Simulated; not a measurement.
# WC-type YAs

Computed with an electronic-structure code (plane waves, PAW, 420 eV cutoff): PBE with spin–orbit coupling, two-component spinors, Γ-centred 10×10×10 mesh, 0.05 eV Gaussian smearing. The datasets are the program's generated set soft_2.

```cif
data_structure
_symmetry_space_group_name_H-M 'P-6m2'
_symmetry_Int_Tables_number 187
_cell_length_a 4.0192
_cell_length_b 4.0192
_cell_length_c 3.6621
_cell_angle_alpha 90.000
_cell_angle_beta 90.000
_cell_angle_gamma 120.000
_cell_volume 51.23
loop_
_atom_site_label
_atom_site_type_symbol
_atom_site_symmetry_multiplicity
_atom_site_Wyckoff_symbol
_atom_site_fract_x
_atom_site_fract_y
_atom_site_fract_z
_atom_site_occupancy
Y1 Y 1 a 0.00000 0.00000 0.00000 1
As1 As 1 f 0.66667 0.33333 0.50000 1
```

The start was a prototype's sites filled with these elements. The Crystallography Open Database lists the compound in space group Fm-3m (rock salt), so this is a trial structure.

The pressure at this geometry is 0.0 GPa.

Problem. Which orbitals carry the states at the Fermi level, and how many states are there?

Solution. Within 0.1 eV of it: Y 4d 79 %, As 4p 19 % (shares among the projected shells; no valence p shell of Y is among them). The density of states at the Fermi level is about 0.079 states/eV per cell, averaged over 0.3 eV.

Density of states (tetrahedra, averaged over 0.5 eV; states/eV per cell of 2 atoms; energy in eV from the Fermi level; projections on Löwdin-orthogonalised atomic orbitals, summed over sites):

```tsv
E	total	As 4p	Y 4d	Y 5s	As 4s	Y 4p
-4.60	0.02	0.01	0.00	0.00	0.00	0.00
-4.10	0.26	0.16	0.05	0.04	0.00	0.00
-3.60	1.45	0.90	0.32	0.18	0.02	0.01
-3.10	1.91	1.17	0.53	0.15	0.03	0.02
-2.60	1.25	0.82	0.32	0.05	0.03	0.01
-2.10	1.33	0.89	0.34	0.05	0.02	0.01
-1.60	2.32	1.58	0.63	0.04	0.01	0.02
-1.10	2.54	1.66	0.80	0.02	0.01	0.01
-0.60	0.84	0.52	0.30	0.01	0.00	0.00
-0.10	0.10	0.03	0.07	0.00	0.00	0.00
0.40	0.68	0.10	0.54	0.01	0.00	0.00
0.90	2.82	0.20	2.29	0.15	0.01	0.01
1.40	0.48	0.03	0.43	0.01	0.00	0.00
1.90	0.34	0.00	0.33	0.00	0.00	0.00
2.40	0.93	0.04	0.83	0.01	0.01	0.00
2.90	2.03	0.15	1.64	0.07	0.07	0.00
```

Formal charges Y³⁺, As³⁻ balance and leave closed shells on every ion, yet the run finds no gap: the anions' valence bands overlap the cations' empty bands by 0.1 eV on the mesh. Semilocal functionals make gaps too small, by up to about 1 eV in such compounds, so the real crystal may have a narrow gap or be a semimetal.

Wall-clock times with 2 atoms in the input: PBE single point, 23 s; PBE single point with spin-orbit coupling, 29 s. They ran on 2 threads of Arm Neoverse V1. Launch command: `dft run input.yaml --threads 2 --pin off --max-ram 2662MiB --backend cpu --events-out ev --progress --plain --runs-dir out`. This isn't a like-for-like benchmark. The hosts were shared with other jobs. The program was a development build.
